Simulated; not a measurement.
A relaxed cell of Ga₃O₄ is given with its symmetry left out. The cell was found from a proposed guess, not taken from experiment.

The calculation used an electronic-structure code, DFT PBE, scalar-relativistic, plane waves, PAW. Cutoff 420 eV, Γ-centred mesh, Gaussian smearing, no spin polarisation.

```xyz
14
Lattice="0.0000 4.3061 4.3061 4.3061 0.0000 4.3061 4.3061 4.3061 0.0000" Properties=species:S:1:pos:R:3 pbc="T T T"
Ga    6.4592    6.4592    6.4592
Ga    4.3061    4.3061    4.3061
Ga    3.2296    1.0765    3.2296
Ga    3.2296    3.2296    1.0765
Ga    1.0765    1.0765    1.0765
Ga    1.0765    3.2296    3.2296
O     7.6435    7.6435    7.6435
O     3.1218    3.1218    3.1218
O     5.4905    3.1218    5.4905
O     3.1218    5.4905    5.4905
O     5.2749    7.6435    5.2749
O     7.6435    5.2749    5.2749
O     5.2749    5.2749    7.6435
O     5.4905    5.4905    3.1218
```

The zero of energy is the elements' standard structures at the same level (O₂ as a molecule); no fitted shifts are applied.

Question: Find its symmetry and describe it.

Answer: Fd-3m (No. 227). Conventional cell: a = 8.612 Å. Around Ga on a site of symmetry -43m lie 4 O at 2.05 Å; Ga on a site of symmetry -3m is surrounded by 6 O at 2.05 Å; O has 4 Ga at 2.05 Å.

Question: What is its formation energy per atom?

Answer: −1.58 eV/atom. Whether it is stable depends on the other phases of the system, which aren't compared here.

Question: Is it a metal?

Answer: Yes, bands cross the Fermi level on the 6×6×6 mesh.

The last run used a 6×6×6 mesh for its 14-atom cell and Gaussian smearing of 0.10 eV. A later test with randomly moved atoms came back to the same energy, though modes that don't fit the test's cell weren't probed.

Wall-clock times with 14 atoms in the input, where recorded: PBE single point (2 runs), 14 to 15 s each; PBE cell relaxation (2 runs), 4 to 27 s each. They ran on one thread of Intel Xeon 6975P-C (Granite Rapids). Launch command: `dft run input.yaml --threads 1 --pin off --max-ram 2560MiB --backend cpu --events-out ev --progress --plain --runs-dir out`. The times give a sense of scale, and aren't a controlled comparison. The hosts were shared, and the program was a development build.
